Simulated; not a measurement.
Structure search for Li₄Mo

Theory: DFT PBE, scalar-relativistic, plane waves, PAW. All cells share a 420 eV cutoff and Γ-centred k meshes spaced at most about 0.3 Å⁻¹ (about 0.25 or finer for metals, 2π included). Spin is collinear in cells that carry moments; the others ran without spin or lost their moments.

Energies over the elements count from the elements' standard structures at the same level, with no fitted energy shifts.

All energies are static (0 K, no zero-point motion). The comparison covers the computed candidates alone. The magnetic state reached may not be the lowest.

Invented guesses were relaxed alike, and ends that match in structure, energy and magnetic state were merged. ΔE counts from the first row. Coordination counts all near atoms (those within 1.25 times the shortest distance at each site; a plus sign parts nearer from farther groups; a slash parts the counts of unlike sites). The ends were matched against large subsets of the Crystallography Open Database and the Materials Project, so a missing match doesn't prove that a structure is unreported.

| # | reached from | type and space group | atoms | Å³/atom | coordination | ΔE (meV/atom) | gap on mesh (eV) | moments | in databases |
| --- | --- | --- | --- | --- | --- | --- | --- | --- | --- |
| 1 | Co4H type (P-3m1) | P-3m1 (No. 164) | 5 | 16.7 | Li 12/6+6, Mo 12 | 0 | 0.00 | none | no match |
| 2 | NbSe4 type (P4/mcc) | P4/mcc (No. 124) | 10 | 17.5 | Li 9+2, Mo 2+8 | 156 | 0.00 | none | no match |
| 3 | random cell | P4/mmm (No. 123) | 5 | 14.8 | Li 4+3, Mo 8+4 | 573 | 0.00 | none | no match |
| 4 | SiF4 type (I-43m), changed on relaxing | Im-3m (No. 229) | 5 | 25.9 | Li 2+6, Mo 8 | 790 | 0.00 | parallel, 2.9 μB | no match |
| 5 | SnI4 type (P-43m) | P-43m (No. 215) | 5 | 22.7 | Li 4, Mo 4 | 837 | 0.00 | parallel, 2.8 μB | no match |
| 6 | random cell | P6mm (No. 183) | 5 | 28.0 | Li 2+6/8, Mo 8 | 867 | 0.00 | parallel, 2.8 μB | no match |
| 7 | random cell | Pm-3m (No. 221) | 5 | 27.3 | Li 2/12+8, Mo 6 | 879 | 0.00 | parallel, 2.8 μB | no match |

The lowest: Space group P-3m1 (No. 164), trigonal, a = 2.754 Å, c = 12.704 Å. Li on its first site is surrounded by 6 Li at 2.75 Å, 3 Mo at 2.90 Å and 3 Li at 3.08 Å; around Li on its second site lie 6 Li at 2.75 Å and 6 Li at 3.03–3.08 Å; around Mo lie 6 Mo at 2.75 Å and 6 Li at 2.90 Å. Its energy over the elements is +0.22 eV/atom. It can't be a ground state, since the elements alone are lower. An observed structure of this formula, if there is one, may be missing.

```
Li Mo
1.0
     2.75400    0.00000    0.00000
    -1.37700    2.38503    0.00000
     0.00000    0.00000   12.70377
Li Mo
4 1
Cartesian
  0.0000 1.5900 10.2793
  0.0000 1.5900 5.0599
  1.3770 0.7950 2.4245
  1.3770 0.7950 7.6439
  0.0000 0.0000 0.0000
```

The second: Space group P4/mcc (No. 124), tetragonal, a = 6.077 Å, c = 4.726 Å. Li is surrounded by 7 Li at 2.66–2.91 Å and 2 Mo at 2.85 Å; Mo is surrounded by 2 Mo at 2.36 Å and 8 Li at 2.85 Å. Counting all near atoms, the first has Li 12/6+6, Mo 12 and the second has Li 9+2, Mo 2+8. Cells relaxed within their symmetry can be saddle points. Some candidate types were left out of the draw beforehand, so a known form may be missing.
